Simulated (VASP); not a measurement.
# Ca: equation of state

Ca, Fm-3m (no. 225), 1 atom in the cell. LDA; PAW potentials Ca_sv (LDA set).

What the run is for: equation of state; Volumes (times the given one): 0.91, 0.94, 0.97, 1, 1.03, 1.06, 1.09.

## Input

INCAR:
```
SYSTEM = Ca
GGA = CA
ISMEAR = 2
SIGMA = 0.05
LWAVE = .False.
LCHARG = .False.
ISIF = 2
NSW = 0
PREC = Accurate
LASPH = .True.
LREAL = .False.
ALGO = Normal
EDIFF = 1E-7
NELM = 120
GGA_COMPAT = .False.
ENCUT = 700
```

KPOINTS:
```
Automatic mesh
0
Gamma
  13 13 13
  0 0 0
```

POSCAR.step1:
```
Ca
1.0
    0.0000000000      2.7077254011      2.7077254011
    2.7077254011      0.0000000000      2.7077254011
    2.7077254011      2.7077254011      0.0000000000
Ca
1
Direct
    0.0000000000      0.0000000000      0.0000000000
```

POSCAR.step2:
```
Ca
1.0
    0.0000000000      2.7371595050      2.7371595050
    2.7371595050      0.0000000000      2.7371595050
    2.7371595050      2.7371595050      0.0000000000
Ca
1
Direct
    0.0000000000      0.0000000000      0.0000000000
```

POSCAR.step3:
```
Ca
1.0
    0.0000000000      2.7659738278      2.7659738278
    2.7659738278      0.0000000000      2.7659738278
    2.7659738278      2.7659738278      0.0000000000
Ca
1
Direct
    0.0000000000      0.0000000000      0.0000000000
```

POSCAR.step4:
```
Ca
1.0
    0.0000000000      2.7942000000      2.7942000000
    2.7942000000      0.0000000000      2.7942000000
    2.7942000000      2.7942000000      0.0000000000
Ca
1
Direct
    0.0000000000      0.0000000000      0.0000000000
```

POSCAR.step5:
```
Ca
1.0
    0.0000000000      2.8218671459      2.8218671459
    2.8218671459      0.0000000000      2.8218671459
    2.8218671459      2.8218671459      0.0000000000
Ca
1
Direct
    0.0000000000      0.0000000000      0.0000000000
```

POSCAR.step6:
```
Ca
1.0
    0.0000000000      2.8490021484      2.8490021484
    2.8490021484      0.0000000000      2.8490021484
    2.8490021484      2.8490021484      0.0000000000
Ca
1
Direct
    0.0000000000      0.0000000000      0.0000000000
```

POSCAR.step7:
```
Ca
1.0
    0.0000000000      2.8756298801      2.8756298801
    2.8756298801      0.0000000000      2.8756298801
    2.8756298801      2.8756298801      0.0000000000
Ca
1
Direct
    0.0000000000      0.0000000000      0.0000000000
```

Commands (each step's output is kept before the next begins):
```
cat potpaw_LDA.64/Ca_sv/POTCAR > POTCAR
cp POSCAR.step1 POSCAR
mpirun -np 1 vasp_std > vasp.out
cp POSCAR.step2 POSCAR
mpirun -np 1 vasp_std > vasp.out
cp POSCAR.step3 POSCAR
mpirun -np 1 vasp_std > vasp.out
cp POSCAR.step4 POSCAR
mpirun -np 1 vasp_std > vasp.out
cp POSCAR.step5 POSCAR
mpirun -np 1 vasp_std > vasp.out
cp POSCAR.step6 POSCAR
mpirun -np 1 vasp_std > vasp.out
cp POSCAR.step7 POSCAR
mpirun -np 1 vasp_std > vasp.out
```

## Result

- Equilibrium volume (A^3/atom): 38.349
- Bulk modulus (GPa): 21.0
- Pressure derivative of the modulus: 3.9

Energy over volume:

| Volume (A^3/atom) | Energy (eV/atom) | Pressure (GPa) |
|---|---|---|
| 39.7049 | -2.20001 | -0.70 |
| 41.0138 | -2.19210 | -1.24 |
| 42.3228 | -2.18006 | -1.71 |
| 43.6317 | -2.16441 | -2.11 |
| 44.9407 | -2.14579 | -2.44 |
| 46.2496 | -2.12466 | -2.73 |
| 47.5586 | -2.10133 | -2.98 |

The minimum lies outside the computed volumes, so the fit extrapolates.

Limits: The minimum lies outside the volumes run, so volume and modulus are extrapolated and a better centred series is needed.

VASP 6.6.1 took 104 s on 1 core (Intel Xeon 6975P-C (Granite Rapids)), a shared host.
